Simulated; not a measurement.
**What a trial cell of NbNiTe₃ relaxes into**

Computed with DFT PBE, scalar-relativistic, plane waves, PAW. Cutoff 420 eV, Γ-centred k mesh, Gaussian smearing, collinear spin, first started from parallel moments.

NbNiTe₃ was placed on the cubic perovskite structure type (Pm-3m, No. 221), with Ni in place of Sr, Nb in place of Ti, Te in place of O, at a guessed volume.

```xyz
5
Lattice="4.9021 0.0000 0.0000 0.0000 4.9021 0.0000 0.0000 0.0000 4.9021" Properties=species:S:1:pos:R:3 pbc="T T T"
Nb    2.4511    2.4511    2.4511
Ni    0.0000    0.0000    0.0000
Te    0.0000    2.4511    2.4511
Te    2.4511    0.0000    2.4511
Te    2.4511    2.4511    0.0000
```

Cell and atoms relax at zero pressure; the relaxation can't lower the symmetry of the start. After a coarse first stage the cell is made exact in the group found at 0.06 Å.

Energies over the elements count from the elements' standard structures at the same level, with no empirical corrections.

Problem. What does it relax into?

Solution. It keeps Pm-3m (No. 221). The result still has the cubic perovskite structure. Conventional cell: a = 5.396 Å. Nb is coordinated by 6 Te at 2.70 Å; Ni is coordinated by 12 Te at 3.82 Å; Te is coordinated by 2 Nb at 2.70 Å.

```xyz
5
Lattice="5.3959 0.0000 0.0000 0.0000 5.3959 0.0000 0.0000 0.0000 5.3959" Properties=species:S:1:pos:R:3 pbc="T T T"
Nb    2.6979    2.6979    2.6979
Ni    0.0000    0.0000    0.0000
Te    0.0000    2.6979    2.6979
Te    2.6979    0.0000    2.6979
Te    2.6979    2.6979    0.0000
```

Problem. What are its volume, energy, gap and moment?

Solution. The volume per atom is 31.42 Å³. The density is 5.65 g/cm³ and the energy over the elements is 0.73 eV/atom. The gap on the 8×8×8 mesh is 0 eV (a metal), the net moment per atom is 0.20 μB and the largest site moment is 1.03 μB.

The final run used a 8×8×8 mesh on its 5-atom cell and 0.10 eV smearing. For metals, differences of a few meV/atom aren't resolved. Spin–orbit coupling is left out. A structure relaxed within its symmetry needn't be a true minimum.

Cost: 3 runs of about 3.7 core-minutes in all, on Arm Neoverse V2 (shared hosts).